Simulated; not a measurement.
This is a single-point calculation with the program on GaAs, h-MgO type; the level of theory is r2SCAN. Cell and atoms come from a relaxation with r2SCAN.

```yaml
crystal:
  lattice:
    - [4.2497554351, 0.0, 0.0]
    - [-2.1248777176, 3.6803961666, 0.0]
    - [0.0, 0.0, 5.7732410614]
  atoms:
    - { symbol: Ga, position: [0.3333333333, 0.6666666667, 0.25] }
    - { symbol: Ga, position: [0.6666666667, 0.3333333333, 0.75] }
    - { symbol: As, position: [0.6666666667, 0.3333333333, 0.25] }
    - { symbol: As, position: [0.3333333333, 0.6666666667, 0.75] }
kpoints:
  mp_grid: { grid: [12, 12, 4] }
  band_path:
    path:
      - [0.0, 0.0, 0.0]
      - [0.5, 0.0, 0.0]
      - [0.3333333333, 0.3333333333, 0.0]
      - [0.0, 0.0, 0.5]
      - [0.5, 0.0, 0.5]
      - [0.3333333333, 0.3333333333, 0.5]
      - [0.0833333333, 0.1666666667, 0.25]
      - [0.0, 0.0, 0.35]
      - [0.0, 0.0, 0.25]
    npoints: 1
hamiltonian:
  xc: r2scan
scf:
  occupations: { method: fermi_dirac, width: 0.02 }
  n_extra_bands: 5
output:
  forces: true
  stress: true
  eigenvalues: true
```

Some lines of the output have been replaced by numbered gaps.
```
Functional definition: r2SCAN
Crystal: 4 atoms, lattice volume = 90.298 Å³
Basis set: ecut = 500 eV, 2307 PW (Γ)
Bands: 33, of which v1, the nominal top of the filled ones, is band 28 counted from 1 (27 counted from 0)
[1]
SCF converged after 7 iterations
Free energy (F): -17309.917650 eV
Internal energy: -17309.916344 eV  (E = F + TS)
E sigma→0 (E₀):  -17309.916997 eV
Entropy (-TS):   -0.001306 eV (-0.326 meV/atom)
Fermi energy:    8.257638 eV
--- Per-component energies (eV) ---
  E_band       = -660.254593
  E_kinetic    = 435.682490
  E_local      = -7791.277765
  E_nonlocal   = -486.155409
  E_hartree    = 3931.618638
  E_xc         = -272.186344
  E_vxc        = -286.471163
  E_paw        = -7703.395543
  E_vpaw       = -410.316241
  E_vtau       = 15.046233
  E_ewald      = -5419.981361
  E_core_change = -4.220955
  E_smearing   = -0.001306
--- Stress (GPa, compression-positive) ---
[2]
--- Band table (eV; the first three rows and the last of 57) ---
  k-point 0: bands = […, 2.8322, 5.7332, 5.7740, 5.7740, 7.5143, 7.5143, 8.6711, 9.0910, 11.2512, 11.2512, …]
  k-point 1: bands = […, 3.7124, 5.9850, 5.9850, 6.2571, 6.9193, 7.2064, 7.2064, 10.4229, 11.3850, 11.3850, …]
  k-point 2: bands = […, 5.2869, 5.2869, 6.5474, 6.5474, 6.5474, 6.5474, 8.0964, 8.0964, 11.9569, 11.9569, …]
  k-point 56: bands = […, 0.7534, 0.7534, 3.9590, 3.9590, 8.3032, 8.3032, 10.8154, 10.8154, 13.0411, 13.0411, …]
```

Q: What stood in the gaps? They hold the stress, the symmetry found.

A:
```
[1]
Symmetry: 24 space group operations
Space group: P63/mmc (ITA 194)
[2]
       -0.622596       0.000000       0.000000
        0.000000      -0.622596       0.000000
        0.000000       0.000000       0.900445
  P = ⅓ Tr σ = -0.1149 GPa (-1.149 kbar)
```

bands.tsv, columns around the gap (it counts bands from 0):
```tsv
# k_distance	band_23	band_24	band_25	band_26	band_27	band_28	band_29	band_30	band_31
# fermi_ev = 8.257638
# [0, 0, 0] at k_distance = 0.000000
# [0.5, 0, 0] at k_distance = 0.853602
# [0.3333333333, 0.3333333333, 0] at k_distance = 1.346429
# [0, 0, 0.5] at k_distance = 2.472320
# [0.5, 0, 0.5] at k_distance = 3.325921
# [0.3333333333, 0.3333333333, 0.5] at k_distance = 3.818749
# [0.0833333333, 0.1666666667, 0.25] at k_distance = 4.495939
# [0, 0, 0.35] at k_distance = 4.887760
# [0, 0, 0.25] at k_distance = 4.996593
# levels_relative_to = fermi_ev
0.000	-2.524	-2.484	-2.484	-0.743	-0.743	0.413	0.833	2.994	2.994
0.854	-5.961	-3.813	-3.738	-2.022	-1.789	-0.357	2.533	5.444	6.324
1.346	-6.478	-5.214	-2.951	-2.879	-2.879	3.683	3.683	3.898	5.863
2.472	-2.971	-1.710	-1.710	-1.710	-1.710	-0.161	-0.161	3.699	3.699
3.326	-7.387	-2.963	-2.963	-0.697	-0.697	1.365	1.365	2.852	2.852
3.819	-7.504	-4.299	-4.299	0.046	0.046	2.558	2.558	4.784	4.784
4.496	-4.197	-3.555	-3.041	-1.701	0.140	0.489	2.822	3.071	3.791
4.888	-2.081	-2.081	-2.017	-1.439	-1.300	-1.300	1.431	3.296	3.296
4.997	-2.273	-2.273	-2.000	-1.338	-1.051	-1.051	2.165	3.127	3.127
```
In order the rows are Γ, M, K, A, L, H, (0.083, 1/6, 1/4), Γ–A (0.70), Γ–A (0.50).

r2SCAN gives no gap: the lowest nominally empty band dips 1.44 eV below the top of the last filled one (its bottom at Γ–A (0.70 of the way from Γ), the top at k = (0.083, 1/6, 1/4)), so the cell is a metal or semimetal at this level. The mean pressure is -0.11 GPa (compression positive), so r2SCAN would shrink the cell's volume.

Run as `dft run input.yaml --threads 2 --pin off --max-ram 2211MiB --backend cpu --events-out ev --progress --plain --runs-dir out`.

Q: It ran on 2 threads of Intel(R) Xeon(R) Processor @ 2.50GHz (Skylake/Cascade Lake) (shared host), load about 0.9 per core. About how long did it take, and what peak of host memory did it reach?

A: About 30 s, with a peak of 0.68 GiB.

These are computed values for a spin-unpolarised cell that may be hypothetical; none is a measurement.

Spin-orbit coupling is left out.

Where bands overlap, v1 and c1 are numbered by the electron count and aren't everywhere filled or empty.
